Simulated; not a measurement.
Method: DFT PBE, scalar-relativistic, plane waves, PAW. All cells share a 420 eV cutoff and Γ-centred k meshes spaced at most about 0.3 Å⁻¹ (about 0.25 or finer for metals, 2π included). No spin polarisation in the final relaxations.

Temperature and zero-point effects are left out.

Two relaxed structures of HfGe3:

A.

```xyz
4
Lattice="0.0000 3.3905 3.3905 3.3905 0.0000 3.3905 3.3905 3.3905 0.0000" Properties=species:S:1:pos:R:3 pbc="T T T"
Hf    0.0000    0.0000    0.0000
Ge    1.6953    1.6953    1.6953
Ge    3.3905    3.3905    3.3905
Ge    5.0858    5.0858    5.0858
```

B.

```xyz
8
Lattice="4.5655 0.0000 0.0000 -2.2827 3.9538 0.0000 0.0000 0.0000 9.2148" Properties=species:S:1:pos:R:3 pbc="T T T"
Hf    2.2827    1.3179    6.9111
Hf    0.0000    2.6359    2.3037
Ge    2.2827    1.3179    4.0591
Ge    0.0000    2.6359    5.1557
Ge    2.2827    1.3179    0.5483
Ge    0.0000    2.6359    8.6664
Ge    0.0000    0.0000    6.9111
Ge    0.0000    0.0000    2.3037
```

**Question.** Which is lower in energy, and by how much?

**Answer.** B is lower, by 112 meV/atom. A has the BiF3 (D0_3) type, space group Fm-3m (No. 225), 19.5 Å³/atom and no gap on its mesh; B has space group P6_3/mmc (No. 194), 20.8 Å³/atom and no gap. Counting Ge atoms around Hf (those within 1.25 times the shortest such distance or 1.15 times the sum of covalent radii, 1.27 where that leaves under three; a plus sign parts nearer from farther groups), A has Hf 8+6 and B has Hf 5+6. The lower one is the more open, so pressure narrows the difference. Even the lower one lies +0.08 eV/atom against the reference forms of the elements (uncorrected), so neither is stable at this level. Both come from invented guesses. A third cell relaxed alike, in Pm-3m, lies 124 meV/atom below the lower of the two.

These runs have no spin–orbit coupling, which can matter for Hf. Cells relaxed within their symmetry can be saddle points.

Cost: 3 of the runs behind this (PBE cell relaxation; inputs of 4 to 8 atoms) took 52 s to 6 min of wall time each, on one thread of Intel Xeon at 2.5 GHz (Skylake/Cascade Lake). Launch command: `dft run input.yaml --threads 1 --pin off --max-ram 2560MiB --backend cpu --events-out ev --progress --plain --runs-dir out`. The hosts were shared, and the program was a development build.
